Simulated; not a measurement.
## An added O started as a split pair with an O atom in rocksalt CaO, 65 atoms, charge −2

All numbers come from an electronic-structure code (PAW, plane waves, no spin–orbit coupling) at the single k point (¼, ¼, ¼) without its symmetry partners. The atoms were relaxed with PBEsol in a fixed cell; other functionals are single points on those atoms unless said otherwise. The valence top and gap of the host come from its small cell on a dense mesh, with the band extrema sought between the mesh points, lined up by the mean potential, PBEsol gap 3.54 eV, HSE06 gap 5.31 eV. The charge correction uses an assumed dielectric constant of 11.9.

Cell: a = 9.535 Å, b = 9.535 Å, c = 9.535 Å, α = 90.00°, β = 90.00°, γ = 90.00°.

Nearest atoms after relaxation, from the placed atom (for vacancies from the middle of the vacant sites): Ca at 2.18 Å, Ca at 2.18 Å, Ca at 2.18 Å, O at 2.49 Å, Ca at 2.65 Å, Ca at 2.65 Å, Ca at 2.65 Å, O at 3.09 Å.

Chemical potentials μ are those of reference phases of the elements at zero temperature by the same functional (the usual solids, diamond for C, grey Sn, and the molecules H2, N2, O2, F2, Cl2, Br2 and S8).

```tsv
functional	E(defect) − E(host) − Σ nμ + q·E_VBM (eV)	monopole (eV)	alignment (eV)	formation energy at E_F = VBM (eV)	moment (μB)	wall time, shared host
PBEsol	5.38	0.72	-0.02	6.08	0 (no spin)	74 s on NVIDIA H100 (relaxation)
```

Q: Estimate the formation energy and moment that HSE06 gives on these atoms.

A: 8.80 eV at E_F = VBM (8.08 eV before the monopole term 0.72 eV and the alignment 0.00 eV), moment 0 (no spin).

Q: How does the monopole term follow by hand for this cubic cell?

A: q²·α·e²/(4πε₀)/(2εL) with the Madelung constant α = 2.837 and e²/4πε₀ = 14.40 eV·Å: 4 × 2.837 × 14.40 / (2 × 11.9 × 9.535) = 0.72 eV.

HSE06 one-electron levels near the gap (the ten most localised at most), from the host's valence top, not corrected for the charge's images:

```
level (eV)  spin  filling  atoms sharing it  element of the atom with most weight
     -0.28  both     2.00               8.7                                     O
     -0.24  both     2.00               9.0                                     O
     -0.24  both     2.00               9.1                                     O
     -0.18  both     2.00              10.6                                     O
     -0.05  both     2.00              12.0                                     O
     -0.05  both     2.00              12.0                                     O
      0.05  both     2.00               9.9                                     O
      1.43  both     2.00               3.0                                     O
      1.43  both     2.00               3.2                                     O
      1.44  both     2.00               3.2                                     O
```

All elements are taken at their own reference at once; growth conditions shift these energies, within the limits that competing phases set.

One k point and a cell of this size can leave errors of several tenths of an eV in such numbers.
